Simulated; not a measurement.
All numbers below come from an electronic-structure code, DFT PBE, scalar-relativistic, plane waves, PAW. All cells share a 420 eV cutoff and Γ-centred k meshes spaced about 0.3 Å⁻¹ or finer (0.25 for metals, 2π included). No spin polarisation.

Temperature and zero-point effects are left out.

Two forms of SnGeP6 were relaxed alike.

A.

```xyz
16
Lattice="7.0158 0.0000 0.0000 -3.5079 6.0758 0.0000 0.0000 0.0000 8.6734" Properties=species:S:1:pos:R:3 pbc="T T T"
Sn    0.0000    4.0506    7.2251
Sn    3.5079    2.0253    1.4483
Ge    0.0000    4.0506    3.2237
Ge    3.5079    2.0253    5.4497
P     0.0000    2.0713    4.7452
P     1.7938    1.0357    3.9282
P     5.2219    1.0357    3.9282
P     1.7141    5.0402    4.7452
P     3.5079    4.0045    3.9282
P    -1.7141    5.0402    4.7452
P     1.7287    5.0487    0.3503
P     3.5079    4.0215    8.3231
P    -1.7287    5.0487    0.3503
P     0.0000    2.0544    0.3503
P     1.7791    1.0272    8.3231
P     5.2366    1.0272    8.3231
```

B.

```xyz
8
Lattice="3.5954 0.0000 0.0000 -1.7977 3.1137 0.0000 0.0000 0.0000 16.6666" Properties=species:S:1:pos:R:3 pbc="T T T"
Sn    0.0000    0.0000    1.6339
Ge    0.0000    0.0000    4.3243
P     0.0000    0.0000    9.1911
P     1.7977    1.0379   10.3179
P     0.0000    2.0758   12.1780
P     0.0000    0.0000   13.3049
P     0.0000    2.0758    5.4176
P     0.0000    2.0758    0.2986
```

Task: Which is lower in energy, and by how much?

Result: A is lower, by 17 meV/atom. A has space group P-3m1 (No. 164), 23.1 Å³/atom and no gap on its mesh; B has space group P3m1 (No. 156), 23.3 Å³/atom and no gap. Counting P atoms around Ge and Sn (those within 1.25 times the shortest such distance or 1.15 times the sum of covalent radii; a plus sign parts nearer from farther groups), A has Sn 3+3, Ge 3 and B has Sn 3, Ge 3. A holds P–P units of three or more atoms (shortest 2.17 Å); B holds P–P nets (shortest 2.36 Å). Even the lower one lies +0.10 eV/atom against the reference forms of the elements (uncorrected), so neither is stable at this level. In A, Sn has 3 P at 2.69 Å and 3 P at 3.17 Å; around Ge lie 3 P at 2.50 Å; P on its first site has 2 P at 2.23 Å and 1 Ge at 2.50 Å; 1 more site not described. In B, Sn has 3 P at 2.47 Å and 1 Ge at 2.69 Å; Ge is surrounded by 3 P at 2.35 Å and 1 Sn at 2.69 Å; around P on its first site lie 3 P at 2.36 Å; 5 more sites not described. Both come from trial cells of a structure search, whose lowest cell (R3m, 20.1 Å³/atom) lies 113 meV/atom below the lower of the two.

The k mesh leaves some 4 meV/atom of noise in the energy of each metallic cell. Weakly bound directions are ill-defined at this level, which has no dispersion term (P3m1), and this can change margins and order among such cells. The zero gap of P3m1 may come from the functional, which often closes small gaps, or the cell may be a true semimetal. Cells relaxed within their symmetry can be saddle points. Some structure types and database cells were kept out of the candidates from the start, so a known form may be missing.

Timing: 3 of the runs behind this (PBE cell relaxation; inputs of 8 to 16 atoms) needed 81 s to 8.1 min of wall time each, on one thread of Intel Xeon Platinum 8259CL (Skylake/Cascade Lake). Launch command: `dft run input.yaml --threads 1 --pin off --max-ram 2560MiB --backend cpu --events-out ev --progress --plain --runs-dir out`. The hosts were shared with other jobs. The program was a development build.
